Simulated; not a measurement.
The calculation used an electronic-structure code, DFT PBE, scalar-relativistic, plane waves, PAW. Settings: cutoff 420 eV, Γ-centred meshes spaced at most about 0.3 Å⁻¹, and about 0.25 Å⁻¹ or finer for metals (2π included), Gaussian smearing. No spin polarisation.

All energies are static (0 K, no zero-point motion).

Question: Which of these relaxed structures of Ge₃Br₄ is the lowest in energy?
A.

```xyz
7
Lattice="2.0877 1.2053 16.0938 -2.0877 1.2053 16.0938 0.0000 -2.4107 16.0938" Properties=species:S:1:pos:R:3 pbc="T T T"
Ge    0.0000    0.0000   32.5418
Ge    0.0000    0.0000   15.7397
Ge    0.0000    0.0000   24.1408
Br    0.0000    0.0000   34.8831
Br    0.0000    0.0000   13.3985
Br    0.0000    0.0000    6.4935
Br    0.0000    0.0000   41.7880
```

B.

```xyz
14
Lattice="-6.4994 6.4994 3.6797 6.4994 -6.4994 3.6797 6.4994 6.4994 -3.6797" Properties=species:S:1:pos:R:3 pbc="T T T"
Ge    1.2269    7.7264    0.0000
Ge    1.2269    5.2725    3.6797
Ge    5.2725   -1.2269    3.6797
Ge    6.4994    0.0000    1.8399
Ge    5.2725    1.2269    0.0000
Ge    0.0000    6.4994    1.8399
Br    3.5268    7.3697    0.0000
Br    0.8702   10.0262    0.0000
Br    0.8702    2.9726    3.6797
Br    3.5268    5.6292    3.6797
Br    2.9726   -0.8702    3.6797
Br    5.6292   -3.5268    3.6797
Br    2.9726    0.8702    0.0000
Br    5.6292    3.5268    0.0000
```

Answer: A. The other, B, lies 69 meV/atom higher. Forms: A R-3m; B I4/mcm. Counting Br atoms around Ge (those within 1.25 times the shortest such distance or 1.15 times the sum of covalent radii; the shortest distance is added where it is long for a bond; a slash parts the counts of unlike sites): A has Ge 1/6 from 2.9 Å; B has Ge 2/8 from 4.1 Å. A holds Ge–Ge nets (shortest 2.51 Å); B holds Ge–Ge chains (shortest 2.53 Å). Both come from invented guesses.

Weakly bound directions are ill-defined at this level, which has no dispersion term (R-3m, I4/mcm), and this can change margins and order among such cells. Cells relaxed within their symmetry can be saddle points. Some candidate types were left out of the draw beforehand, so a known form may be missing.
